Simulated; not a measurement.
# Calculated with an electronic-structure code: Te2Pd, single run

The input file (plane waves):

```yaml
crystal:
  lattice:
    - [6.487375, 0.0, 0.0]
    - [-3.243687, 5.618236, 0.0]
    - [0.0, 0.0, 7.175136]
  atoms:
    - { symbol: Pd, position: [0.47, 0.0, 0.3333], spin: 2.0 }
    - { symbol: Pd, position: [0.0, 0.47, 0.66663] }
    - { symbol: Pd, position: [0.53, 0.53, 0.99997] }
    - { symbol: Te, position: [0.419, 0.269, 0.213] }
    - { symbol: Te, position: [0.731, 0.15, 0.54633] }
    - { symbol: Te, position: [0.85, 0.581, 0.87967] }
    - { symbol: Te, position: [0.269, 0.419, 0.787] }
    - { symbol: Te, position: [0.15, 0.731, 0.45367] }
    - { symbol: Te, position: [0.581, 0.85, 0.12033] }
  symmetry: { tolerance: 0.0003 }
kpoints:
  mp_grid: { grid: [3, 3, 3], shift: [0, 0, 0] }
scf:
  occupations: { method: cold, width: 0.0535 }
  max_iter: 75
hamiltonian:
  pseudopotentials: { kind: paw }
  xc: pbe
basis:
  ecutwfc: 420
output:
  forces: true
  stress: true
  eigenvalues: true
```

The command:

```bash
dft run input.yaml --threads 1 --pin off --max-ram 2560MiB --backend cpu --events-out ev --progress --plain --runs-dir out
```

Origin of the cell: a known structure type with other elements, at an estimated volume, so it need not be a known compound.

Output:

```
Error: inconsistent input (magnetization.spin_polarized): false but per-atom `spin:`, `per_species`, `initial_magnetization`, `magnetic_field`, or `spin_locking` is set
```

Question: What went wrong?

Answer: It holds a moment without spin polarisation: `magnetization` left out; `crystal.atoms[0].spin` typed as 2.0. The input was rejected before any iteration.

Run time: the run behind this (9 atoms in its input) lasted 0.03 s of wall time on one thread of Arm Neoverse V1. The host was shared, so the time is rough. The program was a development build.
